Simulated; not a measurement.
Level of theory: DFT PBE, scalar-relativistic, plane waves, PAW. Cutoff 420 eV, Γ-centred meshes of about 0.25 Å⁻¹ or finer for metals and 0.3 Å⁻¹ for insulators (2π included), Gaussian smearing. No spin polarisation.

All energies are static (0 K, no zero-point motion).

Two forms of Si7Ge were relaxed alike.

A.

Space group P-4m2 (No. 115). a = 3.891 Å, b = 3.891 Å, c = 11.002 Å, α = 90.00°, β = 90.00°, γ = 90.00°
```
atom  site  symmetry       x       y       z
  Si    2f      2mm. 0.5000  0.5000  0.7477
  Si    2g      2mm. 0.5000  0.0000  0.6238
  Si    2g      2mm. 0.5000  0.0000  0.1292
  Si    1d      -4m2  0.0000  0.0000  0.5000
  Ge    1a      -4m2  0.0000  0.0000  0.0000
```

B.

Space group P-43m (No. 215). a = 5.501 Å, b = 5.501 Å, c = 5.501 Å, α = 90.00°, β = 90.00°, γ = 90.00°
```
atom  site  symmetry       x       y       z
  Si    3c     -42.m  0.0000  0.5000  0.5000
  Si    4e       .3m  0.7471  0.7471  0.2529
  Ge    1a      -43m  0.0000  0.0000  0.0000
```

Question: Which arrangement of the elements on these sites is preferred, and by what margin?

Answer: They are level within the accuracy (under 1 meV/atom apart). The two share one framework of sites and differ in which element sits where. A has Si and Ge ordered on diamond sites, space group P-4m2 (No. 115), 20.8 Å³/atom and a gap of 0.56 eV on its mesh; B has Si and Ge ordered on diamond sites, space group P-43m (No. 215), 20.8 Å³/atom and a gap of 0.42 eV. Counting Si atoms around Ge (those within 1.25 times the shortest such distance or 1.15 times the sum of covalent radii), A and B both have Ge 4. In A, around Si on a site of symmetry 2mm lie 4 Si at 2.37–2.38 Å; Si on a second site of symmetry 2mm is surrounded by 4 Si at 2.37–2.38 Å; around Ge lie 4 Si at 2.41 Å; 2 more sites not described. In B, Si on a site of symmetry -42m is surrounded by 4 Si at 2.37 Å; around Si on a site of symmetry 3m lie 3 Si at 2.37 Å and 1 Ge at 2.41 Å; Ge has 4 Si at 2.41 Å. Both come from trial cells of a structure search.

Kohn–Sham gaps at this level usually fall short of measured ones. With atoms moved at random, A and B came back.

Wall-clock times, where recorded: PBE cell relaxation (2 runs, 8 atoms), 2.4 to 4.8 min each on one thread; PBE phonon run, 10 min on 3 threads. They ran on Intel Xeon at 2.5 GHz (Skylake/Cascade Lake). Launch command of the longest: `dft run input.yaml --threads 3 --pin off --max-ram 7680MiB --backend cpu --events-out ev --progress --plain --runs-dir out`. This isn't a like-for-like benchmark. The hosts were shared with other jobs. The program was a development build.
